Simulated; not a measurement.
The cell below belongs to a search over invented structures; it isn't taken from experiment.

Input and command of a plane-wave DFT calculation:

```yaml
crystal:
  lattice:
    - [4.8877370545, 0.0, 0.0]
    - [0.0, 4.8877370545, 0.0]
    - [0.0, 0.0, 4.8897566823]
  atoms:
    - { symbol: Ca, position: [0.5, 0.0, 0.1216535304] }
    - { symbol: Ca, position: [0.0, 0.5, 0.1216535304] }
    - { symbol: Ca, position: [0.0, 0.0, 0.621636544] }
    - { symbol: Ge, position: [0.5, 0.5, 0.6216416662] }
    - { symbol: O, position: [0.0, 0.0, 0.1216147389] }
basis:
  ecutwfc: 420
kpoints:
  mp_grid: { grid: [8, 8, 8] }
hamiltonian:
  xc: pbe
scf:
  occupations: { method: gaussian, width: 0.1 }
output:
  forces: true
  stress: true
  eigenvalues: true
relax:
  adjacent_minimum: "off"
  f_tol: 0.01
  max_steps: 30
  cell: { stress_tol: 0.1, fix: [volume] }
```

```bash
dft run input.yaml --threads 1 --pin off --max-ram 2560MiB --backend cpu --events-out ev --progress --plain --runs-dir out
```

Processor: Arm Neoverse V1, 1 thread, on a host shared with other jobs.

Problem. Estimate time, memory and problem size.

Solution. About 62 s, peak memory 0.48 GiB. It solves 30 bands at 75 k points (after reduction by symmetry) with about 2301 plane waves, in 12 SCF iterations over 2 ionic steps.
